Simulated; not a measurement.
Level of theory: DFT, PBEsol, scalar-relativistic, collinear spin; plane waves to 420 eV with PAW datasets, 12×12×12 k-mesh, Gaussian smearing of 0.05 eV. The datasets are the program's generated set soft_2.

A crystal of composition XO, relaxed at this level of theory, gives this pattern between 10° and 80°.

Cu Kα1 powder pattern (kinematic, no thermal factors).
2θ (°) (relative intensity): 36.83 (50), 42.78 (100), 62.10 (55), 74.44 (19), 78.36 (17)

Question: Which lattice and cell does the pattern come from?

Answer: Cubic, space group Fm-3m (No. 225), a = 4.224 Å, b = 4.224 Å, c = 4.224 Å, α = 90.00°, β = 90.00°, γ = 90.00°. The line positions fix the lattice at most, not the space group, and lines under 1 % of the strongest aren't listed; this is the group of the computed cell.

A compound XO has these computed properties.

```
Band gap                                              : zero (metallic)
Density of states at the Fermi level                  : 0.58 states/(eV·atom)
Magnetic state                                        : non-magnetic (the starting moments died out)
Site spin moments                                     : none
Formation energy from the elements (0 K, uncorrected) : -2.45 eV/atom
Bulk modulus (Birch–Murnaghan)                        : 249 GPa
Pressure derivative B0′                               : 4.2
```

Sites: X on 4b, O on 4a.

Question: Which element is X?
A. Ca
B. Cr
C. V
D. Ti

Answer: D. X is Ti, so the compound is TiO.

This is a trial structure; measured cells of the compound in the Crystallography Open Database are in space groups C2/m, P-6m2.

The starting moments died out; a magnetic state reached from other starts isn't excluded. Compounds of this kind are often insulators, so the metal found may come from the functional, which lacks a U or exact exchange, or from the structure. No antiparallel order was tried, and in such compounds it can hold moments and open a gap where a parallel start collapses.

Cost: 5 of the runs behind this (inputs of 2 atoms) took 0.81 to 1.1 s of wall time each (median 0.86 s), on 4 threads (processor not recorded). The program was a development build.
